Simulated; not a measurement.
An input:

```yaml
crystal:
  lattice:
    - [3.2038423401, 0.0, 0.0]
    - [-1.6019211701, 2.7746088562, 0.0]
    - [0.0, 0.0, 4.9441044102]
  atoms:
    - { symbol: Ga, position: [0.3333333333, 0.6666666667, 0.25] }
    - { symbol: Ga, position: [0.6666666667, 0.3333333333, 0.75] }
hamiltonian:
  xc: blyp
  pseudopotentials:
    kind: paw
    paw:
      Ga: "pseudopotentials/Ga.paw"
basis:
  ecutwfc: 420
  fft_grid_basis: typed
kpoints:
  mp_grid: { grid: [19, 19, 11], shift: [0, 0, 0] }
magnetization:
  spin_polarized: false
scf:
  occupations: { method: fermi_dirac, width: 0.1 }
output:
  write_density: true
  write_potential: true
  elf: true
  volumetric_format: npy
```

and its output:

```
Engine: dft, aarch64-unknown-linux-gnu
Pseudopotentials: kind: paw
Pseudopotential: Ga, paw, valence charge 13, recommended cutoff 420 eV (normal) 
Functional definition: BLYP
  parameter beta = 0.0042
  parameter a = 0.04918
  parameter b = 0.132
  parameter c = 0.2533
  parameter d = 0.349
  exchange = b88_x(beta = beta)
  correlation = lyp_c(a = a, b = b, c = c, d = d)
Crystal: 2 atoms, lattice volume = 43.950 Å³
Basis set: ecut = 420 eV, 881 PW (Γ), exchange–correlation on 48×48×72 points (8 copies of the dense FFT grid, shifted against one another)
Bands: 17, of which v1, the nominal top of the filled ones, is band 13 counted from 1 (12 counted from 0)
Symmetry: 24 space group operations
Space group: P63/mmc (ITA 194), of the structure as read, at distance tolerance 3.5e-5 Å
k-points: 240 of 3971
Non-local potential: Ga, projectors of the file, l = 0: 2, l = 1: 2, l = 2: 3, l = 3: 1
PAW form: soft (Blöchl's): semilocal exchange-correlation on the pseudo side does not see the compensation charge
PAW frozen core: Ga, regenerated for the run's functional, and the local potential with it (the file was generated under x = pbe(κ = 0.804, μ = 0.2195149727645171), c = pbe(β = 0.06672455060314922))
PAW one-centre angular grid: Ga, 590 points (default); XC on 64 Gauss nodes
Initial density: superposition of atomic densities (neutral atoms: chi_scale 0, normalization atom), corrected by the library's trained network
Initial wavefunctions: pseudopotential atomic-orbital guess
Functional: x = b88, c = lyp
SCF iter   1: F=—  HF=-7585.561603 eV  |F-HF|=—  |Δ(HF+E_count)|=         —  Δρ=7.90e-3  dr2=1.71e-2  ethr=1.77e-3  ⟨swp⟩=5.1  Hψ=17775  notcnv=0
SCF iter   2: F=—  HF=-7585.558951 eV  |F-HF|=—  |Δ(HF+E_count)|=   2.65e-3  Δρ=4.79e-3  dr2=7.95e-3  ethr=6.57e-5  ⟨swp⟩=1.0  Hψ=6001  notcnv=0
SCF iter   3: F=—  HF=-7585.558428 eV  |F-HF|=—  |Δ(HF+E_count)|=   5.24e-4  Δρ=9.84e-4  dr2=2.27e-4  ethr=3.06e-5  ⟨swp⟩=3.0  Hψ=7370  notcnv=0
SCF iter   4: F=—  HF=-7585.558232 eV  |F-HF|=—  |Δ(HF+E_count)|=   1.96e-4  Δρ=4.08e-4  dr2=3.26e-5  ethr=8.74e-7  ⟨swp⟩=2.0  Hψ=7201  notcnv=0
SCF iter   5: F=—  HF=-7585.558227 eV  |F-HF|=—  |Δ(HF+E_count)|=   4.75e-6  Δρ=5.77e-5  dr2=9.54e-7  ethr=1.25e-7  ⟨swp⟩=2.0  Hψ=7210  notcnv=0
SCF iter   6: F=-7585.558229 eV  HF=-7585.558228 eV  |F-HF|=5.02e-8  |Δ(HF+E_count)|=   1.36e-6  Δρ=9.77e-6  dr2=3.42e-8  ethr=3.85e-10  ⟨swp⟩=4.1  Hψ=15367  notcnv=0
SCF 1 converged in 6 iterations: F = -7585.558229 eV  dr2 = 3.42e-8
SCF converged after 6 iterations
Free energy (F): -7585.558229 eV
Harris-Foulkes:  -7585.558228 eV  (|F-HF|=5.02e-8)
Internal energy: -7585.529524 eV  (E = F + TS)
E sigma→0 (E₀):  -7585.543876 eV
Entropy (-TS):   -0.028705 eV (-14.352 meV/atom)
Fermi energy:    8.272849 eV
--- Per-component energies (eV) ---
  E_band       = -107.476902
  E_kinetic    = 228.325467
  E_local      = -3771.998583  (includes V_loc(G=0)·N_el)
  E_nonlocal   = 832.436356
  E_hartree    = 1759.576409
  E_xc         = -136.564298
  E_vxc        = -112.621071  (∫ρ·V_xc dr)
  E_paw        = -3989.163888  (= ΣΔE_a)
  E_vpaw       = -802.765879  (= ΣTr[D̂ρ^β])
  E_aug_tail   = -0.000247  (compensation charges beyond the density's cutoff)
  E_ewald      = -2508.173013
  E_core_change = 0.032272  (= ΣΔE_core)
  E_smearing   = -0.028705  (= −TS)
  E_closure    = -0.000000  (closes the sum)
  Σ components = -7585.558229   (vs F -7585.558229, Δ=0.00e0)
--- Band table (eV; the first three rows and the last of 240) ---
  k-point 0: bands = ["-6.6983", "-6.6539", "-6.6539", "-6.6430", "-6.6373", "-6.6373", "-6.6300", "-6.6300", "-6.5171", "-6.5171", "-1.7099", "3.8854", "5.3225", "15.8063", "15.8063", "17.7478", "17.7478"]
  k-point 1: bands = ["-6.6967", "-6.6590", "-6.6590", "-6.6436", "-6.6391", "-6.6391", "-6.6223", "-6.6223", "-6.5180", "-6.5180", "-1.6591", "3.3068", "5.9993", "15.8477", "15.8477", "17.7288", "17.7288"]
  k-point 2: bands = ["-6.6922", "-6.6664", "-6.6664", "-6.6453", "-6.6440", "-6.6440", "-6.6073", "-6.6073", "-6.5208", "-6.5208", "-1.5065", "2.4150", "7.1851", "15.9700", "15.9700", "17.6629", "17.6629"]
  k-point 239: bands = ["-6.6966", "-6.6963", "-6.6438", "-6.6197", "-6.6061", "-6.6013", "-6.5892", "-6.5875", "-6.5153", "-6.5133", "4.7010", "4.9028", "6.8393", "7.0246", "7.9382", "8.4714", "16.1722"]
```

Timing: the run behind this (2 atoms in its input) took 4.5 s of wall time on 2 threads (processor not recorded). The program was a development build.
